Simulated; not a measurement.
# TiTe (I4/mmm): relaxation of the atoms with PBE

Aim: the relaxation of the atoms of TiTe with PBE.

Everything below comes from runs of the program. Logs are shortened: lines on timing, memory, paths and dates and some standing lists are left out, and cuts for length are marked.

## 1. The cell of the first run

It takes space group I4/mmm (No. 139, tetragonal). Conventional cell: a = 4.313 Å, b = 4.313 Å, c = 6.344 Å, α = 90.00°, β = 90.00°, γ = 90.00°. Around Ti (site symmetry 4/mmm) lie 6 Te at 3.05 to 3.17 Å. Around Te (site symmetry 4/mmm) lie 6 Ti at 3.05 to 3.17 Å.

The cell comes from a database or a generator and needn't be the stable form of this composition.

## 2. Relaxation of the atoms, PBE (strained by +4 %)

input.yaml reads:

```yaml
crystal:
  lattice:
    - [0.0, 3.05006681, 3.05006681]
    - [3.1720694824, 0.0, 3.05006681]
    - [3.1720694824, 3.05006681, 0.0]
  atoms:
    - { symbol: Ti, position: [0.5, 0.5, 0.5] }
    - { symbol: Te, position: [0.0, 0.0, 0.0] }
hamiltonian:
  xc: pbe
  pseudopotentials: { kind: paw }
kpoints:
  mp_grid: { grid: [8, 8, 8] }
scf:
  occupations: { method: fermi_dirac, width: 0.05 }
output:
  forces: true
  stress: true
  eigenvalues: true
relax:
  f_tol: 0.01
  max_steps: 40
```

Potentials or basis: built-in PAW.

Launch:

```sh
$ dft run input.yaml --threads 2 --pin off --max-ram 5632MiB --backend cpu --events-out ev --progress --plain --runs-dir out
```

Output:

```text
Warning: output.stress: scf.convergence.dr2_threshold = 1e-7 eV (the SCF's general default) is looser than the 2e-10 eV advised for a printed stress (1e-10 eV for each atom of the cell: 2). What an SCF threshold leaves in a stress goes as its square root, and in the free energy as the threshold itself, and one threshold admits the most on a small cell: of the crystals measured, under no hybrid functional and no lock of the moments, on runs that ended without the residual-converged pass, on stresses that held no estimate of that error, the worst erred by over 100 MPa in a component at 1e-7 eV an atom and by under 5 at 1e-10. Every solve of this run answers to scf.convergence.dr2_threshold, and the tensor of one is reported: a single SCF on the reported geometry and on this run's grids (its basis.xc_grid and basis.ecutrho_ratio typed), with scf.convergence.dr2_threshold at 2e-10 eV or tighter, prints it and tightens no other solve. Else set scf.convergence.dr2_threshold to 2e-10 eV or tighter. The threshold is an SCF's pass mark: one that does not reach it within its budget of iterations ends unconverged, or closes short of it on a stop that the run arms, and scf.convergence.dr2_threshold's page says what that costs each kind of run
Warning: RAYON_NUM_THREADS=2 ignored (pool sized by the plan → 2); use --threads N
Engine: dft, aarch64-unknown-linux-gnu
Pseudopotentials: kind: paw
Pseudopotential: Ti, paw, valence charge 12, recommended cutoff 420 eV (normal), Ti.paw
Pseudopotential: Te, paw, valence charge 16, recommended cutoff 420 eV (normal), Te.paw
Functional definition: PBE
  parameter kappa = 0.804
  parameter beta = 0.06672455060314922
  exchange = pbe_x(kappa = kappa, mu = beta*pi^2/3)
  correlation = pbe_c(beta = beta)
Crystal: 2 atoms, lattice volume = 59.019 Å³
Basis set: ecut = 420 eV, 1171 PW (Γ), exchange–correlation on 60×60×60 points (8 copies of the dense FFT grid, shifted against one another)
Bands: 18, of which v1, the nominal top of the filled ones, is band 14 counted from 1 (13 counted from 0)
Symmetry: 16 space group operations
Space group: I4/mmm (ITA 139), of the structure as read, at distance tolerance 3.9e-5 Å
k-points: 59 of 512
Non-local potential: Ti, projectors of the file, l = 0: 3, l = 1: 2, l = 2: 3, l = 3: 1
Non-local potential: Te, projectors of the file, l = 0: 2, l = 1: 2, l = 2: 2, l = 3: 2
PAW form: soft (Blöchl's): semilocal exchange-correlation on the pseudo side does not see the compensation charge
PAW one-centre angular grid: Ti, 590 points (default); XC on 64 Gauss nodes
PAW one-centre angular grid: Te, 590 points (default); XC on 64 Gauss nodes
Initial density: superposition of atomic densities (neutral atoms: chi_scale 0, normalization atom), corrected by the library's trained network
Initial wavefunctions: pseudopotential atomic-orbital guess
Functional: x = pbe(κ = 0.804, μ = 0.2195149727645171), c = pbe(β = 0.06672455060314922)
SCF iter   1: F=—  HF=-9479.649216 eV  |F-HF|=—  |Δ(HF+E_count)|=         —  Δρ=1.58e-3  dr2=7.84e-4  ethr=1.77e-3  ⟨swp⟩=6.1  Hψ=12091  notcnv=0
automatic band count: the SCF goes on with 22 bands, as 18 were too few: the levels above may hold too much charge
preconditioner: auto → Kerker (q_TF=auto, 2.409 Å⁻¹)  [metal: Δε(μ)=0.013 eV  Ē_g=7.442 eV  σ=0.050 eV  W_gap=0.07  n_scr=14 (ndim 8)  ℏωp=15.3 eV  f_vac=0.000  D(μ)=5.25/eV (n_scr^D=60)]
SCF iter   2: F=—  HF=-9479.649123 eV  |F-HF|=—  |Δ(HF+E_count)|=   9.33e-5  Δρ=8.85e-4  dr2=2.45e-4  ethr=2.80e-6  ⟨swp⟩=2.5  Hψ=2563  notcnv=0  defer=3
SCF iter   3: F=—  HF=-9479.649449 eV  |F-HF|=—  |Δ(HF+E_count)|=   3.26e-4  Δρ=2.29e-4  dr2=1.70e-5  ethr=8.74e-7  ⟨swp⟩=2.6  Hψ=2179  notcnv=0  defer=3
SCF iter   4: F=—  HF=-9479.649466 eV  |F-HF|=—  |Δ(HF+E_count)|=   1.62e-5  Δρ=9.09e-5  dr2=3.43e-6  ethr=6.07e-8  ⟨swp⟩=2.3  Hψ=1999  notcnv=0  defer=3
SCF iter   5: F=—  HF=-9479.649469 eV  |F-HF|=—  |Δ(HF+E_count)|=   3.17e-6  Δρ=1.59e-5  dr2=1.75e-7  ethr=1.22e-8  ⟨swp⟩=2.1  Hψ=2022  notcnv=0  defer=3
SCF iter   6: F=-9479.649469 eV  HF=-9479.649469 eV  |F-HF|=2.00e-9  |Δ(HF+E_count)|=   4.00e-8  Δρ=4.23e-6  dr2=1.10e-8  ethr=3.57e-10  ⟨swp⟩=6.4  Hψ=5227  notcnv=0
SCF 1 converged in 6 iterations: F = -9479.649469 eV  dr2 = 1.10e-8
relax step   1: F+E_penalty+E_count = -9479.64946876 eV  Δ(F+E_penalty+E_count) = +0.000e0 eV  max|allowed force component| = 3.254e-30 eV/Å  Δτ_max = 0.0000 Å  (6 SCF iters, accepted)
SCF converged after 6 iterations
Free energy (F): -9479.649469 eV
Harris-Foulkes:  -9479.649469 eV  (|F-HF|=2.00e-9)
Internal energy: -9479.604548 eV  (E = F + TS)
E sigma→0 (E₀):  -9479.627008 eV
Entropy (-TS):   -0.044921 eV (-22.460 meV/atom)
Fermi energy:    9.370856 eV
--- Per-component energies (eV) ---
  E_band       = -478.770456
  E_kinetic    = 446.437087
  E_local      = -2298.407882  (includes V_loc(G=0)·N_el)
  E_nonlocal   = -298.318582
  E_hartree    = 1223.201459
  E_xc         = -218.240907
  E_vxc        = -221.456341  (∫ρ·V_xc dr)
  E_paw        = -5711.683608  (= ΣΔE_a)
  E_vpaw       = -553.430374  (= ΣTr[D̂ρ^β])
  E_aug_tail   = -0.000056  (compensation charges beyond the density's cutoff)
  E_ewald      = -2622.592057
  E_smearing   = -0.044921  (= −TS)
  E_closure    = -0.000000  (closes the sum)
  Σ components = -9479.649469   (vs F -9479.649469, Δ=0.00e0)
--- Forces (eV/Å), atoms counted from 1 ---
  atom   1  Ti     0.00000000     0.00000000    -0.00000000
  atom   2  Te     0.00000000     0.00000000     0.00000000
  max |Σ_I F_I| component: 6.11e-30 eV/Å
--- Stress (GPa, compression-positive) ---
      -11.796930       0.000000       0.000000
        0.000000     -10.990262       0.000000
        0.000000       0.000000     -10.990262
  P = ⅓ Tr σ = -11.2592 GPa (-112.592 kbar)
--- Band table (eV; the first three rows and the last of 59) ---
  k-point 0: bands = ["-48.6132", "-28.0516", "-28.0450", "-28.0390", "-28.0390", "-28.0319", "-24.8743", "-24.8743", "-24.8730", "-3.0376", "7.8278", "7.8278", "7.9210", "8.8424", "8.9959", "8.9959", "9.0396", "9.0780", "10.6205", "16.2924", "16.6383", "16.6458"]
  k-point 1: bands = ["-48.6132", "-28.0518", "-28.0453", "-28.0389", "-28.0389", "-28.0318", "-24.8752", "-24.8739", "-24.8731", "-2.9349", "6.8262", "7.3981", "7.4383", "8.9958", "9.0819", "9.1301", "9.5786", "9.6135", "11.4889", "15.2898", "16.0924", "16.4175"]
  k-point 2: bands = ["-48.6130", "-28.0521", "-28.0460", "-28.0388", "-28.0386", "-28.0315", "-24.8780", "-24.8731", "-24.8730", "-2.6630", "5.3732", "6.8168", "6.8405", "9.2360", "9.2831", "9.3010", "10.4236", "10.5049", "12.3268", "14.7006", "15.1629", "15.3195"]
  k-point 58: bands = ["-48.6127", "-28.0516", "-28.0451", "-28.0386", "-28.0386", "-28.0299", "-24.8798", "-24.8798", "-24.8748", "-2.0346", "5.2172", "5.2172", "5.7740", "9.3969", "9.3969", "9.6179", "9.8554", "9.9671", "12.9175", "14.1302", "15.3317", "15.3317"]
--- Relaxed structure (1 steps of the walk, 1 accepted, 0 SCFs on fresh bases) ---
  F+E_penalty+E_count = -9479.64946876 eV   max|allowed force component| = 3.254e-30 eV/Å
  atoms:
    - { symbol: Ti, position: [0.5, 0.5, 0.5] }
    - { symbol: Te, position: [0.0, 0.0, 0.0] }
```

Run time: 2.8 s. Hardware: 2 threads of Arm Neoverse V1, shared host; peak memory 0.38 GiB.

What came out:

```
Free energy             : -9479.6495 eV
Pressure after relaxing : -11.3 GPa
Band gap on the k mesh  : none (metal or under the smearing width)
```

Final structure:
```
Ti Te
1.0
     0.00000    3.05007    3.05007
     3.17207    0.00000    3.05007
     3.17207    3.05007    0.00000
Ti Te
1 1
Cartesian
  3.1721 3.0501 3.0501
  0.0000 0.0000 0.0000
```

Levels at points of the mesh, in eV from the Fermi level:
| k point | band 10 | band 11 | band 12 | band 13 | band 14 | band 15 | band 16 | band 17 | band 18 | band 19 |
| --- | --- | --- | --- | --- | --- | --- | --- | --- | --- | --- |
| (0.00, 0.00, 0.00) | -12.41 | -1.54 | -1.54 | -1.45 | -0.53 | -0.37 | -0.37 | -0.33 | -0.29 | 1.25 |
| (0.00, 0.00, -0.50) | -11.57 | -5.51 | -3.08 | -3.07 | 0.24 | 0.27 | 0.39 | 2.04 | 2.10 | 2.34 |
| (0.00, -0.50, -0.50) | -11.54 | -4.79 | -2.77 | -2.77 | -1.22 | -0.02 | 0.47 | 0.47 | 0.51 | 1.00 |
| (-0.50, 0.00, -0.50) | -11.45 | -4.75 | -3.04 | -2.80 | -1.18 | 0.04 | 0.44 | 0.46 | 0.48 | 0.94 |

Caveat: the relaxation stopped at its first step, so nothing moved; the thresholds are loose for stress. Spin-orbit coupling is left out, which matters for the levels of Te.
